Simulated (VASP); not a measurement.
# ZnCdTe2 (R3m) in VASP: band structure with PBEsol

Aim: the band structure of ZnCdTe2 with PBEsol.

All numbers are computed with VASP 6.6.1; they aren't measurements. Logs are shortened: lines on timing, memory, paths and dates and some standing lists are left out, and cuts for length are marked.

### 1 Starting point

Symmetry: R3m, No. 160, trigonal system. The conventional cell has a = 4.481 Å, b = 4.481 Å, c = 21.955 Å, α = 90.00°, β = 90.00°, γ = 120.00°. Around Cd (site symmetry 3m) lie 4 Te at 2.74 Å. Zn (site symmetry 3m) is surrounded by 4 Te at 2.74 Å. Around Te (site symmetry 3m) lie 3 Cd at 2.74 Å and 1 Zn at 2.74 Å. Te (site symmetry 3m) has 3 Zn at 2.74 Å and 1 Cd at 2.74 Å as nearest neighbours.

The cell comes from a database or a generator and needn't be the stable form of this composition.

### 2 Band structure, PBEsol

Input file INCAR:

```
SYSTEM = ZnCdTe2
ALGO = Normal
EDIFF = 1E-6
ENCUT = 520
GGA = PS
ISIF = 2
ISMEAR = 0
LASPH = .True.
LCHARG = .False.
LREAL = .False.
LWAVE = .False.
NELM = 100
PREC = Accurate
SIGMA = 0.02
```

Input file KPOINTS:

```
k-points
0
Gamma
  9 9 9
  0 0 0
```

Input file POSCAR:

```
ZnCdTe2
1.0
    0.0000000000      3.1688640600     -3.1688640600
   -3.1688640600      3.1688640600      0.0000000000
    3.1688640600      6.3377281200      3.1688640600
Cd Zn Te
1 1 2
Direct
    0.2500000000      0.2500000000      0.2500000000
    0.7500000000      0.7500000000      0.7500000000
    0.6250000000      0.6250000000      0.1250000000
    0.1250000000      0.1250000000      0.6250000000
```

Input file KPOINTS_OPT:

```
path GLB1,BZGX,QFP1Z,LP
20
line-mode
reciprocal
 0.0000000000  0.0000000000  0.0000000000  G
 0.0000000000 -0.5000000000  0.0000000000  L

 0.0000000000 -0.5000000000  0.0000000000  L
 0.3750000000 -0.3125000000  0.1875000000  B1

 0.3125000000 -0.3125000000  0.5000000000  B
 0.0000000000  0.0000000000  0.5000000000  Z

 0.0000000000  0.0000000000  0.5000000000  Z
 0.0000000000  0.0000000000  0.0000000000  G

 0.0000000000  0.0000000000  0.0000000000  G
 0.3437500000 -0.3437500000  0.0000000000  X

 0.3437500000 -0.3125000000  0.3437500000  Q
 0.5000000000  0.0000000000  0.5000000000  F

 0.5000000000  0.0000000000  0.5000000000  F
 0.4687500000  0.0000000000  0.6562500000  P1

 0.4687500000  0.0000000000  0.6562500000  P1
 0.0000000000  0.0000000000  0.5000000000  Z

 0.0000000000 -0.5000000000  0.0000000000  L
 0.0000000000 -0.4687500000  0.3437500000  P
```

Potentials or basis: VASP PAW PBE potentials, release 64 (Cd, Zn, Te).

Run with:

```console
$ cat potpaw_PBE.64/Cd/POTCAR potpaw_PBE.64/Zn/POTCAR potpaw_PBE.64/Te/POTCAR > POTCAR
$ mpirun -np 1 vasp_std > vasp.out
```

OUTCAR:

```text
SYSTEM = ZnCdTe2
   EDIFF = 1E-6
   ENCUT = 520
   GGA = PS
   ISIF = 2
   ISMEAR = 0
   LASPH = .True.
   LREAL = .False.
   NELM = 100
   PREC = Accurate

 ion  position               nearest neighbor table
   1  0.250  0.250  0.250-   3 2.74   4 2.74   3 2.74   3 2.74
   2  0.750  0.750  0.750-   3 2.74   4 2.74   4 2.74   4 2.74
   3  0.625  0.625  0.125-   1 2.74   1 2.74   1 2.74   2 2.74
   4  0.125  0.125  0.625-   2 2.74   2 2.74   1 2.74   2 2.74

  LATTYP: Found a trigonal (rhomboedric) cell.
 ALAT       =     7.7621000112
 COS(alpha) =     0.8333333333

  Lattice vectors:

 A1 = (   3.1688640600,   3.1688640600,   6.3377281200)
 A2 = (   6.3377281200,   3.1688640600,   3.1688640600)
 A3 = (   3.1688640600,   6.3377281200,   3.1688640600)

Analysis of symmetry for initial positions (statically):
=====================================================================
 Subroutine PRICEL returns:
 Original cell was already a primitive cell.

 Routine SETGRP: Setting up the symmetry group for a
 trigonal (rhombohedral) supercell.

 Subroutine GETGRP returns: Found  6 space group operations
 (whereof  6 operations were pure point group operations)
 out of a pool of 12 trial point group operations.

The static configuration has the point symmetry C_3v.

Analysis of symmetry for dynamics (positions and initial velocities):
=====================================================================
 Subroutine PRICEL returns:
 Original cell was already a primitive cell.

 Routine SETGRP: Setting up the symmetry group for a
 trigonal (rhombohedral) supercell.

 Subroutine GETGRP returns: Found  6 space group operations
 (whereof  6 operations were pure point group operations)
 out of a pool of 12 trial point group operations.

The dynamic configuration has the point symmetry C_3v.

 Subroutine INISYM returns: Found  6 space group operations
 (whereof  6 operations are pure point group operations),
 and found     1 'primitive' translations

----------------------------------------------------------------------------------------

                                     Primitive cell

  volume of cell :     127.2831

  direct lattice vectors                    reciprocal lattice vectors
     0.000000000  3.168864060 -3.168864060     0.078892624  0.078892624 -0.236677871
    -3.168864060  3.168864060  0.000000000    -0.236677871  0.078892624  0.078892624
     3.168864060  6.337728120  3.168864060     0.078892624  0.078892624  0.078892624

  length of vectors
     4.481450531  4.481450531  7.762100011     0.261657232  0.261657232  0.136646033

  position of ions in fractional coordinates (direct lattice)
     0.250000000  0.250000000  0.250000000
     0.750000000  0.750000000  0.750000000
     0.625000000  0.625000000  0.125000000
     0.125000000  0.125000000  0.625000000

  ion indices of the primitive-cell ions
   primitive index   ion index
                 1           1
                 2           2
                 3           3
                 4           4

----------------------------------------------------------------------------------------

 KPOINTS: k-points

Automatic generation of k-mesh.
 Grid dimensions read from file:
 generate k-points for:    9    9    9

 Generating k-lattice:

  Cartesian coordinates                     Fractional coordinates (reciprocal lattice)
     0.008765847  0.008765847 -0.026297541     0.111111111  0.000000000  0.000000000
    -0.026297541  0.008765847  0.008765847     0.000000000  0.111111111 -0.000000000
     0.008765847  0.008765847  0.008765847     0.000000000  0.000000000  0.111111111

  Length of vectors
     0.029073026  0.029073026  0.015182893

  Shift w.r.t. Gamma in fractional coordinates (k-lattice)
     0.000000000  0.000000000  0.000000000

 Subroutine IBZKPT returns following result:
 ===========================================

 Found     85 irreducible k-points:

 Following reciprocal coordinates:
            Coordinates               Weight
  0.000000  0.000000  0.000000      1.000000
  0.111111  0.000000  0.000000      6.000000
  0.222222  0.000000 -0.000000      6.000000
  0.333333  0.000000  0.000000      6.000000
  0.444444  0.000000 -0.000000      6.000000
  0.111111  0.111111  0.000000      6.000000
[... 16 lines left out ...]
 -0.333333  0.333333  0.000000      6.000000
  0.444444  0.444444 -0.000000      6.000000
 [... further k-points ...]
   k-points           NKPTS =     85   k-points in BZ     NKDIM =     85   number of bands    NBANDS=     22
   number of dos      NEDOS =    301   number of ions     NIONS =      4
   total plane-waves  NPLWV =  77760
   dimension x,y,z NGX =    36 NGY =   36 NGZ =   60
   dimension x,y,z NGXF=    72 NGYF=   72 NGZF=  120
   ions per type =               1   1   2
   NGX,Y,Z   is equivalent  to a cutoff of  13.35, 13.35, 12.85 a.u.
   NGXF,Y,Z  is equivalent  to a cutoff of  26.71, 26.71, 25.70 a.u.
 SYSTEM =  ZnCdTe2
   PREC   = accura    normal or accurate (medium, high low for compatibility)
   ISTART =      0    job   : 0-new  1-cont  2-samecut
   ICHARG =      2    charge: 1-file 2-atom 10-const
   ISPIN  =      1    spin polarized calculation?
   LNONCOLLINEAR =      F non collinear calculations
   LSORBIT =      F    spin-orbit coupling
   LASPH  =      T    aspherical Exc in radial PAW
   ENCUT  =  520.0 eV  38.22 Ry    6.18 a.u.   8.33  8.33 14.43*2*pi/ulx,y,z
   NELM   =    100;   NELMIN=  2; NELMDL= -5     # of ELM steps
   EDIFF  = 0.1E-05   stopping-criterion for ELM
   LREAL  =      F    real-space projection
   EDIFFG = 0.1E-04   stopping-criterion for IOM
   NSW    =      0    number of steps for IOM
   IBRION =     -1    ionic relax: 0-MD 1-quasi-New 2-CG
   NFREE  =      0    steps in history (QN), initial steepest desc. (CG)
   ISIF   =      2    stress and relaxation
   ISYM   =      2    0-nonsym 1-usesym 2-fastsym
   POTIM  = 0.5000    time-step for ionic-motion
   TEBEG  =    0.0;   TEEND  =   0.0 temperature during run
   PSTRESS=    0.0 pullay stress
   NELECT =      36.0000    total number of electrons
   NUPDOWN=      -1.0000    fix difference up-down
   EMIN   =  10.00;   EMAX   =-10.00  energy-range for DOS
   EFERMI =   0.00;   METHOD = LEGACY
   ISMEAR =     0;   SIGMA  =   0.02  broadening in eV -4-tet -1-fermi 0-gaus
   EFERMI_NEDOS =   21; number of points for ismear=-14 and -15
   IALGO  =     38    algorithm
   IMIX   =      4    mixing-type and parameters
     AMIX     =   0.40;   BMIX     =  1.00
     AMIX_MAG =   1.60;   BMIX_MAG =  1.00
  volume/ion in A,a.u.               =      31.82       214.74
  Fermi-wavevector in a.u.,A,eV,Ry     =   1.074613  2.030724 15.711912  1.154793
  Thomas-Fermi vector in A             =   2.210446
   LORBIT       =      0    0 simple, 1 ext, 2 COOP (PROOUT), +10 PAW based schemes
   GGA     = PS    functional components
   LHFCALC =     F    Hartree Fock is set to
   AEXX    =    0.0000 exact exchange contribution
   IVDW    =     0    specifies the selected vdW correction
   LEPSILON=     F    determine dielectric tensor
   LRPA    =     F    only Hartree local field effects (RPA)
 non-spin polarized calculation
 Gauss-broadening in eV      SIGMA  =   0.02
  energy-cutoff  :      520.00
  volume of cell :      127.28
 maximum number of plane-waves:      3455
 NGX is ok and might be reduce to    36
   NGX = 17   NGY = 17   NGZ = 29

 number of electron      35.9999991 magnetization

 Free energy of the ion-electron system (eV)
  ---------------------------------------------------
  ext. energy  EPLUGINS =         0.00000000
  ---------------------------------------------------
  free energy    TOTEN  =       -11.22690745 eV

  energy without entropy =      -11.22690745  energy(sigma->0) =      -11.22690745

 E-fermi :   2.5501     XC(G=0):  -8.8616

 val. band max:        2.4473941086   @ k =   0.0000   0.0000   0.0000
 cond. band min:       3.1415257455   @ k =   0.0000   0.0000   0.0000
 fundamental gap:      0.6941316368
 Fermi energy:         2.5501482489

 k-point     1 :       0.0000    0.0000    0.0000
  band No.  band energies     occupation
      1      -8.9595      2.00000
      2      -8.3945      2.00000
      3      -5.9245      2.00000
      4      -5.9245      2.00000
      5      -5.6587      2.00000
      6      -5.6587      2.00000
[... 14 lines left out ...]
     21       6.8689      0.00000
     22       6.8771      0.00000

 k-point     2 :       0.1111    0.0000    0.0000
  band No.  band energies     occupation
      1      -8.9041      2.00000
      2      -8.3680      2.00000
      3      -5.9116      2.00000
      4      -5.9047      2.00000
      5      -5.6717      2.00000
      6      -5.6583      2.00000
[... 14 lines left out ...]
     21       6.6119      0.00000
     22       7.1433      0.00000

 k-point     3 :       0.2222    0.0000   -0.0000
  band No.  band energies     occupation
      1      -8.7564      2.00000
      2      -8.3023      2.00000
      3      -5.8801      2.00000
      4      -5.8471      2.00000
      5      -5.6881      2.00000
      6      -5.6554      2.00000
[... 14 lines left out ...]
     21       6.3418      0.00000
     22       7.3508      0.00000

 k-point     4 :       0.3333    0.0000    0.0000
  band No.  band energies     occupation
      1      -8.5724      2.00000
      2      -8.2323      2.00000
      3      -5.8475      2.00000
      4      -5.7843      2.00000
      5      -5.6835      2.00000
      6      -5.6472      2.00000
[... 14 lines left out ...]
     21       6.4152      0.00000
     22       7.6844      0.00000

 k-point     5 :       0.4444    0.0000   -0.0000
  band No.  band energies     occupation
      1      -8.4396      2.00000
      2      -8.1916      2.00000
      3      -5.8291      2.00000
      4      -5.7665      2.00000
      5      -5.6537      2.00000
      6      -5.6380      2.00000
[... 14 lines left out ...]
     21       6.6773      0.00000
     22       7.2831      0.00000

 k-point     6 :       0.1111    0.1111    0.0000
  band No.  band energies     occupation
      1      -8.8996      2.00000
      2      -8.3730      2.00000
      3      -5.9116      2.00000
      4      -5.9043      2.00000
      5      -5.6727      2.00000
      6      -5.6583      2.00000
[... 14 lines left out ...]
     21       6.8538      0.00000
     22       7.0597      0.00000

 k-point     7 :       0.2222    0.1111    0.0000
  band No.  band energies     occupation
      1      -8.7947      2.00000
      2      -8.3300      2.00000
      3      -5.8916      2.00000
      4      -5.8619      2.00000
      5      -5.6867      2.00000
      6      -5.6569      2.00000
[... 324 lines left out ...]
      6      -5.6471      2.00000
[... 14 lines left out ...]
     21       6.0707      0.00000
     22       7.5490      0.00000

 k-point    21 :       0.4444    0.3333   -0.0000
  band No.  band energies     occupation
      1      -8.4840      2.00000
      2      -8.1842      2.00000
      3      -5.8381      2.00000
      4      -5.7434      2.00000
      5      -5.6854      2.00000
      6      -5.6428      2.00000
[... 14 lines left out ...]
     21       5.6058      0.00000
     22       7.2618      0.00000

 k-point    22 :      -0.4444    0.3333    0.0000
  band No.  band energies     occupation
      1      -8.4110      2.00000
      2      -8.1415      2.00000
      3      -5.8344      2.00000
      4      -5.7149      2.00000
      5      -5.6791      2.00000
      6      -5.6495      2.00000
[... 14 lines left out ...]
     21       6.6640      0.00000
     22       6.9689      0.00000

 k-point    23 :      -0.3333    0.3333    0.0000
  band No.  band energies     occupation
      1      -8.3830      2.00000
      2      -8.1252      2.00000
      3      -5.8333      2.00000
      4      -5.6943      2.00000
      5      -5.6745      2.00000
      6      -5.6652      2.00000
[... 14 lines left out ...]
     21       7.0112      0.00000
     22       7.6659      0.00000

 k-point    24 :       0.4444    0.4444   -0.0000
  band No.  band energies     occupation
      1      -8.4614      2.00000
      2      -8.1624      2.00000
      3      -5.8291      2.00000
      4      -5.7551      2.00000
      5      -5.6630      2.00000
      6      -5.6379      2.00000
[... 14 lines left out ...]
     21       5.0697      0.00000
     22       7.5162      0.00000

 [... further k-points ...]
[... 5 lines left out ...]
  --------------------------------------------------------------------------------------
  -------------------------------------------------------------------------------------
  Total       -0.4500144     -0.4500144     -0.4500144     -0.0108877     -0.0108877     -0.0108877
  in kB       -5.6645603     -5.6645603     -5.6645603     -0.1370485     -0.1370485     -0.1370485
  external PRESSURE =      -5.6645603 kB  Pullay stress =       0.0000000 kB

 VOLUME and BASIS-vectors are now :
 -----------------------------------------------------------------------------
  energy-cutoff  :      520.00
  volume of cell :      127.28
      direct lattice vectors                 reciprocal lattice vectors
     0.000000000  3.168864060 -3.168864060     0.078892624  0.078892624 -0.236677871
    -3.168864060  3.168864060  0.000000000    -0.236677871  0.078892624  0.078892624
     3.168864060  6.337728120  3.168864060     0.078892624  0.078892624  0.078892624

 POSITION                                       TOTAL-FORCE (eV/Angst)
 -----------------------------------------------------------------------------------
      0.00000      3.16886      0.00000        -0.023474     -0.023474     -0.023474
      0.00000      9.50659      0.00000         0.025936      0.025936      0.025936
     -1.58443      4.75330     -1.58443        -0.498148     -0.498148     -0.498148
      1.58443      4.75330      1.58443         0.495685      0.495685      0.495685
 -----------------------------------------------------------------------------------
    total drift:                               -0.000019     -0.000016     -0.000019

  FREE ENERGIE OF THE ION-ELECTRON SYSTEM (eV)
  ---------------------------------------------------
  free  energy   TOTEN  =       -11.2269074516 eV

  energy  without entropy=      -11.2269074516  energy(sigma->0) =      -11.22690745
```

It took 3.9 min on 1 thread of Intel Xeon 6975P-C (Granite Rapids), shared host; peak memory 0.55 GiB.

Results:

```yaml
Free_energy: -11.2269 eV
Pressure: -0.6 GPa
Largest_force: 0.863 eV/Å
Band_gap_on_the_k_mesh: 0.69 eV, direct
Band_gap_along_the_path: 0.69 eV, direct
```

Forces on the atoms (eV/Å):
```
Cd  -0.023 -0.023 -0.023
Zn   0.026  0.026  0.026
Te  -0.498 -0.498 -0.498
Te   0.496  0.496  0.496
```

Levels at the corners of the path, in eV from the valence-band top:
| point | band 16 | band 17 | band 18 | band 19 | band 20 | band 21 |
| --- | --- | --- | --- | --- | --- | --- |
| Γ | -0.01 | 0.00 | 0.00 | 0.69 | 1.73 | 4.42 |
| L | -2.22 | -1.52 | -1.43 | 2.59 | 3.02 | 4.31 |
| L | -2.22 | -1.52 | -1.43 | 2.59 | 3.02 | 4.31 |
| B1 | -2.63 | -1.54 | -1.51 | 2.85 | 3.18 | 4.81 |
| B | -2.63 | -1.54 | -1.51 | 2.85 | 3.18 | 4.81 |
| Z | -0.57 | -0.36 | -0.36 | 1.66 | 2.16 | 4.86 |
| Z | -0.57 | -0.36 | -0.36 | 1.66 | 2.16 | 4.86 |
| Γ | -0.01 | 0.00 | 0.00 | 0.69 | 1.73 | 4.42 |
| Γ | -0.01 | 0.00 | 0.00 | 0.69 | 1.73 | 4.42 |
| X | -2.52 | -1.63 | -1.47 | 2.78 | 3.56 | 4.53 |
| Q | -2.52 | -1.63 | -1.47 | 2.78 | 3.56 | 4.53 |
| F | -1.98 | -0.83 | -0.83 | 1.59 | 2.43 | 2.48 |
| F | -1.98 | -0.83 | -0.83 | 1.59 | 2.43 | 2.48 |
| P1 | -1.90 | -1.28 | -0.92 | 2.01 | 2.51 | 2.76 |
| P1 | -1.90 | -1.28 | -0.92 | 2.01 | 2.51 | 2.76 |
| Z | -0.57 | -0.36 | -0.36 | 1.66 | 2.16 | 4.86 |
| L | -2.22 | -1.52 | -1.43 | 2.59 | 3.02 | 4.31 |
| P | -1.90 | -1.28 | -0.92 | 2.01 | 2.51 | 2.76 |

Caveat: the PAW data sets were made with another functional, which shifts forces and pressure a little; spin-orbit coupling is left out, which moves the levels of the heavy elements. As with any semilocal functional, this PBEsol gap is likely too small.
